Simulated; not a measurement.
A 12-atom cell of SiGeO4 built on monoclinic HfO2 (relaxed group P2/c), relaxed with r2SCAN. Si has 6 O at 1.76–1.82 Å; Ge has 6 O at 1.86–1.95 Å; O has 1 Si at 1.76 Å and 2 Ge at 1.86–1.95 Å; O has 2 Si at 1.78–1.82 Å and 1 Ge at 1.87 Å.

Space group P2/c (No. 13). a = 4.198 Å, b = 5.180 Å, c = 4.619 Å, α = 90.00°, β = 91.25°, γ = 90.00°
```csv
atom,site,symmetry,x,y,z
Si,2f,2,0.5000,0.6489,0.2500
Ge,2e,2,0.0000,0.8377,0.7500
O,4g,1,0.2405,0.8770,0.0897
O,4g,1,0.7223,0.6086,0.9293
```

The questions ask for values computed with a plane-wave code on this geometry. Simulation only: non-magnetic, and no claim that this is the phase found in nature.

Given (6×6×6 mesh): The PBE gap is direct at Γ: 3.51 eV.

**Question.** Estimate the gap with PBE+SOC on 6×6×6.

**Answer.** PBE+SOC gives an indirect gap of 3.512 eV, from Γ–Z (0.19 of the way from Γ) to Γ; the least direct gap is 3.514 eV at Γ. Least and direct gap differ so little that the kind isn't settled. The gap differs by 0.00 eV from PBE's.

**Question.** Estimate the gap with r2SCAN on 6×6×6.

**Answer.** r2SCAN gives an indirect gap of 4.278 eV, from Γ–Z (0.19 of the way from Γ) to Γ; the least direct gap is 4.280 eV at Γ. Least and direct gap differ so little that the kind isn't settled. The gap differs by +0.77 eV from PBE's.

**Question.** How does the gap change from PBE to HSE06 (4×4×4)?

**Answer.** With HSE06 the gap is 5.47 eV and direct, at Γ. The gap differs by +1.96 eV from PBE's.

**Question.** Estimate the gap with PBE0 on 4×4×4.

**Answer.** PBE0 gives a direct gap of 6.22 eV at Γ. The gap differs by +2.71 eV from PBE's.

**Question.** How strongly does the crystal screen a field with clamped ions (r2SCAN)?

**Answer.** The clamped-ion dielectric constant comes out as a tensor with principal values 3.61, 3.69, 3.77. Born charges, averaged over directions: Si +4.07, Ge +4.15, O -2.08 to -2.03 e. The program notes that the ground state's band table doesn't vouch for all the bands that the response reads.

Only the levels marked +SOC include spin-orbit coupling.

Where an edge lies off the special points, it is a point of the mesh or the k point where a search put PBE's edge or least direct gap, reused for the other functionals, whose own edges may lie a little apart; PBE's own value is read along its path and can be a few hundredths of an eV high.

The meshes of the hybrids are coarse, so their gaps aren't converged to the digits shown.

Timing: 8 timed runs behind this (inputs of 12 atoms) needed 9.6 to 73 s of wall time each (median 27 s), on one NVIDIA H100 GPU, with 2 threads of AMD EPYC 7R13 (Zen 3). Among them: r2SCAN single point, 9.6 s; PBE band structure, 10 s; r2SCAN relaxation, 16 s; PBE relaxation, 37 s; HSE06 single point, 71 s; PBE0 single point, 73 s. Each time covers all that its run computed. The hosts were shared with other jobs. The program was a development build.
